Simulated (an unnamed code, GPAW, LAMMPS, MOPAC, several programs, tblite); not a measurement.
**Many methods on one cell: InP (honeycomb monolayer)**

InP (honeycomb monolayer), relaxed with r2SCAN in the unnamed code, was computed with several methods. The sheet's in-plane cell has a = 4.198 Å, b = 4.198 Å (γ = 120.0°), and its outermost atoms lie 0.41 Å apart along the normal. Around In lie 3 P at 2.46 Å; around P lie 3 In at 2.46 Å. No spin polarisation and no zero-point or thermal motion; the cell was built from a prototype and may be hypothetical.

```cif
data_structure
_symmetry_space_group_name_H-M 'P 1'
_symmetry_Int_Tables_number 1
_cell_length_a 4.1978
_cell_length_b 4.1978
_cell_length_c 24.6000
_cell_angle_alpha 90.000
_cell_angle_beta 90.000
_cell_angle_gamma 120.000
_cell_volume 375.42
loop_
_atom_site_label
_atom_site_type_symbol
_atom_site_fract_x
_atom_site_fract_y
_atom_site_fract_z
_atom_site_occupancy
In1 In 0.33333 0.66667 0.32501 1
P1 P 0.66667 0.33333 0.34166 1
```
The sheet repeats along a and b alone.

Gaps and times are for a single point on this cell. Times are rough, from shared hosts (Arm Neoverse V1), and each method has its own mesh and cell size. A dagger marks a closed or tiny gap in a crystal that DFT finds insulating: a failure of the method or a wrong SCF state. PM7 (MOPAC): levels, charges or heat of formation failed a check of plausibility, so no values are given. PM6 (MOPAC), PM7 (MOPAC), GFN2-xTB (tblite) treat a cluster of cells at its zone centre, which samples few k points: where these miss a band edge, the gap comes out too large for that reason alone. Gaps from k meshes are read at a limited set of points (mesh, symmetry points, PBE's band edges), so each method's own least gap may be somewhat smaller. Force fields have no electrons; where one was fitted to this phase, its volume and modulus reflect the fit. xTB and the PM methods were fitted mostly to molecules, and can miss a solid's gap by electronvolts. Minimal bases can be far off for gaps. GLLB-SC's gap includes the derivative discontinuity. d marks a direct gap, i an indirect one (no mark: not told apart), a dash a value that wasn't computed or didn't pass its checks.

| method | kind | gap (eV) | atoms computed | processor time |
| --- | --- | --- | --- | --- |
| InP.vashishta (LAMMPS) | force field | – | 2 | – |
| PM7 (MOPAC) | semi-empirical | – | 18 | – |
| PM6 (MOPAC) | semi-empirical | 7.60 | 18 | – |
| GFN2-xTB (tblite) | tight binding | 0.23† | 18 | – |
| light PBE (260 eV and a coarse mesh) | light plane-wave | 1.03 i | 2 | 3.3 s |
| PBE/single zeta (GPAW) | small basis | 0.75 i | 2 | – |
| PBE | semilocal | 1.01 i | 2 | 15 s |
| GLLB-SC (GPAW) | model potential | 2.36 | 2 | – |
| r2SCAN | semilocal | 1.44 i | 2 | 38 s |

Against r2SCAN (1.44 eV) and with closed or daggered gaps left aside, the nearest gap at the points sampled is that of light PBE (260 eV and a coarse mesh) (-0.41 eV) and the farthest that of PM6 (MOPAC) (+6.16 eV). r2SCAN is only a yardstick of convenience: semilocal gaps usually lie below measured ones, which GLLB-SC and hybrids aim to mend.

Runs without a result: GFN1-xTB (tblite) (single point).

Relaxed on its own, the cell leaves this structure with InP.vashishta (LAMMPS), so no volume is listed.

No spin-orbit coupling is included; it can move band edges with weight on the heavy atoms by tenths of an eV.
